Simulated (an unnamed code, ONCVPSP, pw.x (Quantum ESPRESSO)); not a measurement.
## What a changed setting does to a pw.x run (bcc Ga)

Potential: optimised norm-conserving Vanderbilt (ONCV), ONCVPSP 4.0.1.1 (patched build), PBEsol; core [Ar], reference 3d10 4s2 4p1; waves: 4s: rc 2.00 bohr, ncon 4, nbas 7, qcut 3.8 1/bohr, 3 projectors, debl 3 Ha; 4p: rc 2.05 bohr, ncon 4, nbas 8, qcut 4.3 1/bohr, 2 projectors, debl 3.7 Ha; 3d: rc 1.40 bohr, ncon 3, nbas 7, qcut 11.9 1/bohr, 2 projectors, debl 3.5 Ha; local part: polynomial inside 1.25 bohr (lpopt 5, dvloc0 0 Ha); core correction: Teter function, fcfact 5.5, rcfact 1.6.

The reference run (k-mesh 14³, cutoffs 145/580 Ry, Fermi–Dirac 0.01 Ry, mixing_beta 0.4, conv_thr 1e-9, no spin) gives -0.58 GPa at 18.120 Å³/atom, where all-electron LAPW gives -0.58 GPa. This run, with its own iteration cap, changes conv_thr to 1e-18, a wrong or extreme entry chosen on purpose.

```
&control
  calculation='scf', prefix='x', pseudo_dir='./', outdir='./tmp', tstress=.true., disk_io='none'
/
&system
  ibrav=0, nat=1, ntyp=1, ecutwfc=145, ecutrho=580, nbnd=14,
  occupations='smearing', smearing='fd', degauss=0.01
/
&electrons
  conv_thr=1e-18, mixing_beta=0.4, electron_maxstep=70
/
ATOMIC_SPECIES
Ga 1.0 Ga.UPF
CELL_PARAMETERS angstrom
  -1.65462431 1.65462431 1.65462431
  1.65462431 -1.65462431 1.65462431
  1.65462431 1.65462431 -1.65462431
ATOMIC_POSITIONS crystal
Ga 0.0000 0.0000 0.0000
K_POINTS automatic
14 14 14 0 0 0
```

```bash
pw.x < Ga.scf.in > Ga.scf.out
```

**Question.** How does the run end?

**Answer.** It converges in 18 iterations; the free energy moves by +0.0 meV/atom and the pressure by +0.01 GPa. The result is that of the reference run.

```
Message from routine setup:
     using ibrav=0 with symmetry is DISCOURAGED, use correct ibrav instead
     lattice parameter (alat)  =       5.4158  a.u.
     unit-cell volume          =     122.2798 (a.u.)^3
     number of electrons       =        13.00
     number of Kohn-Sham states=           14
     kinetic-energy cutoff     =     145.0000  Ry
     charge density cutoff     =     580.0000  Ry
     scf convergence threshold =      1.0E-18
     Exchange-correlation= PBESOL
     number of k points=   104  Fermi-Dirac smearing, width (Ry)=  0.0100
     iteration #  1     ecut=   145.00 Ry     beta= 0.40
     total energy              =    -183.72604196 Ry
     estimated scf accuracy    <       0.00771857 Ry
     iteration #  2     ecut=   145.00 Ry     beta= 0.40
     total energy              =    -183.72667569 Ry
     estimated scf accuracy    <       0.00089266 Ry
     iteration #  3     ecut=   145.00 Ry     beta= 0.40
     total energy              =    -183.72670914 Ry
     estimated scf accuracy    <       0.00015869 Ry
     iteration #  4     ecut=   145.00 Ry     beta= 0.40
     total energy              =    -183.72671826 Ry
     estimated scf accuracy    <       0.00000320 Ry
     iteration #  5     ecut=   145.00 Ry     beta= 0.40
     total energy              =    -183.72671913 Ry
     estimated scf accuracy    <       0.00000022 Ry
     iteration #  6     ecut=   145.00 Ry     beta= 0.40
     total energy              =    -183.72671917 Ry
     estimated scf accuracy    <          6.0E-09 Ry
     [... 6 iterations left out ...]
     iteration # 13     ecut=   145.00 Ry     beta= 0.40
     total energy              =    -183.72671917 Ry
     estimated scf accuracy    <          2.6E-14 Ry
     iteration # 14     ecut=   145.00 Ry     beta= 0.40
     total energy              =    -183.72671917 Ry
     estimated scf accuracy    <          2.8E-15 Ry
     iteration # 15     ecut=   145.00 Ry     beta= 0.40
     total energy              =    -183.72671918 Ry
     estimated scf accuracy    <          4.9E-16 Ry
     iteration # 16     ecut=   145.00 Ry     beta= 0.40
     total energy              =    -183.72671918 Ry
     estimated scf accuracy    <          8.5E-17 Ry
     iteration # 17     ecut=   145.00 Ry     beta= 0.40
     total energy              =    -183.72671917 Ry
     estimated scf accuracy    <          1.8E-18 Ry
     iteration # 18     ecut=   145.00 Ry     beta= 0.40
     the Fermi energy is    10.4972 ev
!    total energy              =    -183.72671917 Ry
     estimated scf accuracy    <          3.7E-19 Ry
     smearing contrib. (-TS)   =      -0.00177913 Ry
     The total energy is F=E-TS. E is the sum of the following terms:
     one-electron contribution =     -69.85402690 Ry
     hartree contribution      =      50.17919487 Ry
     xc contribution           =     -65.70146847 Ry
     ewald contribution        =     -98.34863955 Ry
     convergence has been achieved in  18 iterations
          total   stress  (Ry/bohr**3)                   (kbar)     P=       -5.70
     Message from routine punch:
     Nothing written, as per user request (disk_io='none')
```

The run took about 2.1 min on one core of a shared host (Neoverse-V2, 96 threads, 742 GiB, load 24).

Quantum ESPRESSO was version 7.5.
